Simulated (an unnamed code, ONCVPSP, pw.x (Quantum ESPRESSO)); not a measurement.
# From atom to crystal: ONCV potential for Si (Z = 14)

| Item | Value |
| --- | --- |
| Element | silicon |
| Generator | ONCVPSP 4.0.1 |
| Type | optimised norm-conserving Vanderbilt (ONCV) |
| Functional | PBEsol |
| Relativity | scalar-relativistic |
| Frozen core | [Ne] |
| Valence charge | 4 |
| Reference configuration | 3s2 3p2 |
| Partial waves | 3s: rc 1.65 bohr, ncon 3, nbas 6, qcut 3.1 1/bohr, 2 projectors, debl 3.4 Ha; 3p: rc 2.20 bohr, ncon 4, nbas 8, qcut 3.1 1/bohr, 1 projector; d scattering state at 0.16 Ha: rc 1.65 bohr, ncon 3, nbas 8, qcut 6.8 1/bohr, 2 projectors, debl 0.5 Ha |
| Local potential | polynomial inside 1.60 bohr (lpopt 5, dvloc0 2 Ha) |
| Core correction | polynomial model core, fcfact 0.45 |

Crystal test: fcc Si in pw.x 7.5, no spin, 15³ k-points, Fermi–Dirac smearing 0.01 Ry, cutoffs 80/320 Ry. The reference is all-electron LAPW (unnamed code) with the same functional, mesh and smearing; V0 and B0 come from Birch–Murnaghan fits to the pressures at five volumes. Errors are pseudo minus all-electron; Δ is the rms difference of the E(V) curves that follow from these fits, minima aligned, over ±6 % about the mean V0. Mesh and smearing are coarse, so the numbers serve the comparison and aren't converged zero-temperature values; the lattice is a test structure that the element need not adopt.

```csv
V (Å³/atom),P all-electron (GPa),P pseudo (GPa)
13.301,5.73,5.34
13.651,2.91,2.55
14.001,0.43,0.11
14.351,-1.75,-2.04
14.701,-3.67,-3.94
```

All-electron: a0 = 3.832 Å (V0 = 14.07 Å³/atom), B0 = 91.1 GPa.

Pseudopotential: mean pressure error (GPa): -0.33; a0 (Å): 3.827; a0 error (%): -0.12; B0 error (%): +0.2; Δ (meV/atom): 1.0.

At the middle volume, how do free energy and pressure move when the wave cutoff is lowered (ecutrho kept at four times it)?

```
cutoff (Ry)  shift of F (meV/atom)  shift of P (GPa)
         36                  +49.5             -0.17
         48                  +36.3             -0.92
         64                   +4.7             -0.47
```

The run at the middle volume (120 k-points, 6 iterations) took about 9.9 s on one core of a shared host (Intel(R) Xeon(R) Platinum 8488C, 48 threads, 93 GiB, load 3).
